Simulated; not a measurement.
The calculation used DFT PBE, scalar-relativistic, plane waves, PAW. Cutoff 420 eV, Γ-centred meshes of about 0.25 Å⁻¹ or finer for metals and 0.3 Å⁻¹ for insulators (2π included), Gaussian smearing. No spin polarisation.

These relaxed cells of Be3CdTe4 both derive from the zinc-blende structure, more or less distorted, and differ in how Be and Cd are arranged on its sites.

Cell 1.

```xyz
8
Lattice="-2.9595 2.9595 5.8537 2.9595 -2.9595 5.8537 2.9595 2.9595 -5.8537" Properties=species:S:1:pos:R:3 pbc="T T T"
Be    0.0000    0.0000    5.8537
Be    0.0000    2.9595    2.9268
Be    2.9595    0.0000    2.9268
Cd    0.0000    0.0000    0.0000
Te    1.6276    1.6276    1.5810
Te   -1.3319    1.3319    4.2727
Te    1.3319    1.3319    7.4347
Te    1.3319   -1.3319    4.2727
```

Cell 2.

```xyz
8
Lattice="5.9133 0.0000 0.0000 0.0000 5.9133 0.0000 0.0000 0.0000 5.9133" Properties=species:S:1:pos:R:3 pbc="T T T"
Be    0.0000    2.9566    2.9566
Be    2.9566    2.9566    0.0000
Be    2.9566    0.0000    2.9566
Cd    0.0000    0.0000    0.0000
Te    4.3218    4.3218    1.5915
Te    4.3218    1.5915    4.3218
Te    1.5915    4.3218    4.3218
Te    1.5915    1.5915    1.5915
```

**Question.** Which ordering is lower in energy, and by how much?

**Answer.** Cell 1 (I-42m) is lower; cell 2 (P-43m) lies 25 meV/atom higher. Cell 1, 25.6 Å³/atom, gap 2.06 eV on its mesh: around Be on a site of symmetry -42m lie 4 Te at 2.46 Å; around Be on a site of symmetry -4 lie 4 Te at 2.50 Å; around Cd lie 4 Te at 2.79 Å; Te is surrounded by 3 Be at 2.46–2.50 Å and 1 Cd at 2.79 Å. Cell 2, 25.8 Å³/atom, gap 1.88 eV on its mesh: around Be lie 4 Te at 2.50 Å; Cd is surrounded by 4 Te at 2.76 Å; Te is surrounded by 3 Be at 2.50 Å and 1 Cd at 2.76 Å. Another cell of the search lies lower still, by 8 meV/atom.

Spin–orbit coupling, which can matter for Te, is left out. Kohn–Sham gaps at this level usually fall short of measured ones. The missing spin–orbit coupling can work the other way here. With atoms moved at random, cell 1 came back. Cell 2 had no clear such test and can be a saddle point. Other orderings may lie lower.

Time and hardware: 3 of the runs behind this (PBE cell relaxation; inputs of 8 to 16 atoms) needed 82 s to 10 min of wall time each, on one thread of Intel Xeon at 2.7 GHz. Launch command: `dft run input.yaml --threads 1 --pin off --max-ram 2560MiB --backend cpu --events-out ev --progress --plain --runs-dir out`. The hosts were shared, and the program was a development build.
